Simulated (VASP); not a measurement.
## Mn: single point with PBE

Mn:

```
Mn
1.0
     2.48328    0.00000    0.00000
    -1.24164    2.15058    0.00000
     0.00000    0.00000    8.01748
Mn
4
Direct
  0.00000 0.00000 0.50000
  0.00000 0.00000 0.00000
  0.33333 0.66667 0.75000
  0.66667 0.33333 0.25000
```

The cell was built by a generator and needn't be a form met in nature.

```yaml
Program: VASP 6.6.1
Task: single point
Functional: PBE
Potentials_or_basis: VASP PAW PBE potentials, release 64 (Mn_pv)
Cutoff: 520 eV
k_mesh: 21 × 21 × 6
Occupations: gaussian, width 0.1 eV
Spin: no spin polarisation
```

```
Pressure               : -0.1 GPa
Band gap on the k mesh : none (metal or under the smearing width)
```

Stress tensor (GPa, compression positive):
```
-0.12  0.00  0.00
 0.00 -0.12  0.00
 0.00  0.00 -0.21
```

Levels at points of the mesh, in eV from the Fermi level:
```
           k point  band 22  band 23  band 24  band 25  band 26  band 27  band 28  band 29  band 30  band 31
(0.00, 0.00, 0.00)    -1.17    -1.01    -0.76    -0.76    -0.70    -0.70     0.25     0.25     0.70     0.70
(0.00, 0.00, 0.50)    -1.07    -0.90    -0.90    -0.90    -0.90    -0.70    -0.70     0.51     0.51     0.51
```

Run time: 2.3 min on 1 thread of Intel(R) Xeon(R) Platinum 8559C (Emerald Rapids), with other jobs on the host, peak memory 0.29 GiB.

Caveat: the run has no spin polarisation. Spin polarisation is off, so any magnetic state and its effect on volume and gap are missing.
